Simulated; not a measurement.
## Computed properties of CaTiO3 (cubic perovskite sites, Pm-3m)

All numbers come from a plane-wave code. No spin polarisation. The prototype was imposed, so other structures may be more stable.

Structure: CaTiO3 on the sites of the cubic perovskite structure (relaxed group Pm-3m), at its r2SCAN minimum. The symmetry is Pm-3m (No. 221, cubic); conventional cell a = 3.852 Å, 11.43 Å³ an atom. Ca has 12 O at 2.72 Å; Ti has 6 O at 1.93 Å; O has 2 Ti at 1.93 Å and 4 Ca at 2.72 Å.

```
Ca Ti O
1.0
     3.85202    0.00000    0.00000
     0.00000    3.85202    0.00000
     0.00000    0.00000    3.85202
Ca Ti O
1 1 3
Direct
  0.00000 0.00000 0.00000
  0.50000 0.50000 0.50000
  0.50000 0.00000 0.50000
  0.50000 0.50000 0.00000
  0.00000 0.50000 0.50000
```

Relaxed lattice by functional, symmetry kept:
```
functional  k mesh  a (Å)  volume (Å³/atom)
       PBE   6×6×6  3.882             11.70
    r2SCAN   6×6×6  3.852             11.43
    PBEsol   6×6×6  3.841             11.33
```

Gaps on the r2SCAN cell, each the least over its mesh and the special points:
```csv
level,k mesh,gap (eV),kind,edges,least direct gap (eV)
PBE,6×6×6,1.93,indirect,R → Γ,2.38
r2SCAN,6×6×6,2.32,indirect,R → Γ,2.80
HSE06,4×4×4,3.39,indirect,R → Γ,3.90
PBE0,4×4×4,4.14,indirect,R → Γ,4.64
```
PBE: smearing of 0.02 eV; the others have fixed occupations.
Wave cutoffs: 420 eV, 500 eV (r2SCAN).

With HSE06 the valence top lies at R and the conduction bottom at Γ, 3.39 eV higher; the smallest vertical gap, at Γ, is 3.90 eV.

r2SCAN covers 27 % of the step from PBE to HSE06. All these functionals give a gap of the same kind, indirect.

r2SCAN (ground state on 6×6×6): ε∞: 5.58 in all directions. Born charges, averaged over directions: Ca +2.53, Ti +7.05, O -3.19 e. The program notes that the ground state's band table doesn't vouch for all the bands that the response reads.

On the PBEsol cell (a = 3.841 Å), with PBEsol: One optical level at Γ is imaginary (145i cm⁻¹, printed negative), so this structure is unstable at this level. ε∞: 6.27 in all directions. Born charges, averaged over directions: Ca +2.58, Ti +7.22, O -3.27 e. The program notes that the ground state's band table doesn't vouch for all the bands that the response reads.

The meshes of the hybrids are coarse, so their gaps aren't converged to the digits shown.

Timing: 9 timed runs behind this took 1.5 to 28 s of wall time each (median 5.3 s), on 2 threads of AMD EPYC 7R13 (Zen 3), plus one NVIDIA H100 GPU for 4 of the runs. For example: PBE band structure, 1.5 s on 2 threads; r2SCAN single point, 2.1 s on 2 threads; PBE relaxation, 4.8 s on 2 threads; r2SCAN relaxation, 5.3 s on 2 threads; PBE0 single point, 12 s on one NVIDIA H100 GPU, with 2 threads; HSE06 single point, 15 s on one NVIDIA H100 GPU, with 2 threads. This isn't a like-for-like benchmark. The hosts were shared, so the times are rough. The program was a development build.
